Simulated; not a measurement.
# GaP, one cell by several methods

```
CELL_PARAMETERS angstrom
3.88150 0.00000 0.00000
-1.94075 3.36148 0.00000
0.00000 0.00000 6.39552
ATOMIC_POSITIONS crystal
Ga 0.33333 0.66667 0.00096
Ga 0.66667 0.33333 0.50096
P 0.33333 0.66667 0.37504
P 0.66667 0.33333 0.87504
```

Atom numbers follow the list: Ga1, Ga2, P3, P4.

Conventional cell: a = 3.882 Å, b = 3.882 Å, c = 6.396 Å, α = 90.00°, β = 90.00°, γ = 120.00°. Around Ga (atom 1) lie 4 P at 2.38 to 2.39 Å. P (atom 3) has 4 Ga at 2.38 to 2.39 Å as nearest neighbours.

The structure comes from a relaxation in the same program, started in the wurtzite type, and has space group P6_3mc. Whether it is a known phase or the ground state wasn't checked.

Levels of theory: DFT, PBE, PAW with the program's default frozen-core files, scalar-relativistic; DFT, PBE, all-electron PAW with datasets made for the crystal, scalar-relativistic; DFT, PBE, all-electron LAPW, scalar-relativistic.

For PAW: a Γ-centred 10×10×6 k mesh, Fermi–Dirac smearing of 0.08 eV, cutoff 420 eV, no spin polarisation. The crystal-made all-electron datasets (AE datasets) take a cutoff of 240 eV at this cell. LAPW targets a basis error of 1 meV/atom. The runs share mesh, smearing and spin set-up. Plane-wave (PAW) pressures include the program's estimate of the Pulay term.

Stress and pressure are positive in compression.

Levels count from the top of the valence band.

| quantity | PAW | AE datasets | LAPW |
| --- | --- | --- | --- |
| pressure (GPa) | 0.01 | -0.01 | -0.01 |
| band gap (eV) | 1.287 | 1.289 | 1.289 |
| highest filled level at A (eV) | -0.673 | -0.672 | -0.672 |
| lowest empty level at A (eV) | 2.042 | 2.045 | 2.044 |
| highest filled level at Γ (eV) | 0.000 | 0.000 | 0.000 |
| lowest empty level at Γ (eV) | 1.287 | 1.289 | 1.289 |
| field gradient Vzz at Ga1 (10²¹ V/m²) | 0.29 | 0.29 | – |
| field gradient Vzz at P3 (10²¹ V/m²) | 0.42 | 0.41 | – |

PAW's pressure differs from the LAPW value by about 0.01 GPa or less. Datasets made for the crystal and LAPW share parts of one code, so their agreement isn't an independent check.

Time and hardware: 3 timed runs behind this (inputs of 4 atoms) took 50 s to 1.9 min of wall time each, on one thread (processor not recorded). The program was a development build.
